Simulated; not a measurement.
Theory: DFT PBE, scalar-relativistic, plane waves, PAW. Settings: cutoff 420 eV, Γ-centred meshes spaced at most about 0.3 Å⁻¹, and about 0.25 Å⁻¹ or finer for metals (2π included), Gaussian smearing. No spin polarisation in the final relaxations.

Temperature and zero-point effects are left out.

Two relaxed structures of As₂O₅:

A.

Space group I4/mmm (No. 139). a = 4.978 Å, b = 4.978 Å, c = 8.451 Å, α = 90.00°, β = 90.00°, γ = 90.00°
```json
{"atom": "As", "site": "4e", "symmetry": "4mm", "x": "0.0000", "y": "0.0000", "z": "0.2943"}
{"atom": "O", "site": "8f", "symmetry": "..2/m", "x": "0.7500", "y": "0.7500", "z": "0.2500"}
{"atom": "O", "site": "2b", "symmetry": "4/mmm", "x": "0.5000", "y": "0.5000", "z": "0.0000"}
```

B.

Space group C2 (No. 5). a = 8.842 Å, b = 4.521 Å, c = 4.606 Å, α = 90.00°, β = 112.06°, γ = 90.00°
| atom | site | symmetry | x | y | z |
| --- | --- | --- | --- | --- | --- |
| As | 4c | 1 | 0.2031 | 0.5094 | 0.2061 |
| O | 4c | 1 | 0.3198 | 0.7599 | 0.4822 |
| O | 4c | 1 | 0.1578 | 0.7892 | 0.8782 |
| O | 2a | 2 | 0.0000 | 0.3822 | 0.0000 |

Question: Which is lower in energy, and by how much?

Answer: B is lower, by 271 meV/atom. A has space group I4/mmm (No. 139), 15.0 Å³/atom and no gap on its mesh; B has space group C2 (No. 5), 12.2 Å³/atom and a gap of 1.39 eV. The denser one is the lower, and pressure would at first widen the difference. In A, As is surrounded by 5 O at 1.74–1.80 Å; O on a site of symmetry 2/m has 2 As at 1.80 Å; around O on a site of symmetry 4/mmm lie 2 As at 1.74 Å. In B, As is surrounded by 3 O at 1.73–1.78 Å and 2 O at 1.89–1.90 Å; O on a site of symmetry 1 is surrounded by 1 As at 1.73 Å and 1 As at 1.90 Å; O on a second site of symmetry 1 has 1 As at 1.74 Å and 1 As at 1.89 Å; 1 more site not described. Both come from invented guesses. The part of the Crystallography Open Database at hand lists As2O5 in space groups No. 19, 92; no cell shown has one of them.

Kohn–Sham gaps at this level usually fall short of measured ones. The zero gap of I4/mmm may come from the functional, which often closes small gaps. Cells relaxed within their symmetry can be saddle points. The C2 cell of As2O5 came from shaking the I4/mmm one.

Of two of the runs behind this (PBE cell relaxation; inputs of 7 atoms), the shorter took 81 s of wall time and the longer 4 min, on one thread of Arm Neoverse V2. Launch command: `dft run input.yaml --threads 1 --pin off --max-ram 2560MiB --backend cpu --events-out ev --progress --plain --runs-dir out`. The hosts were shared with other jobs. The program was a development build.
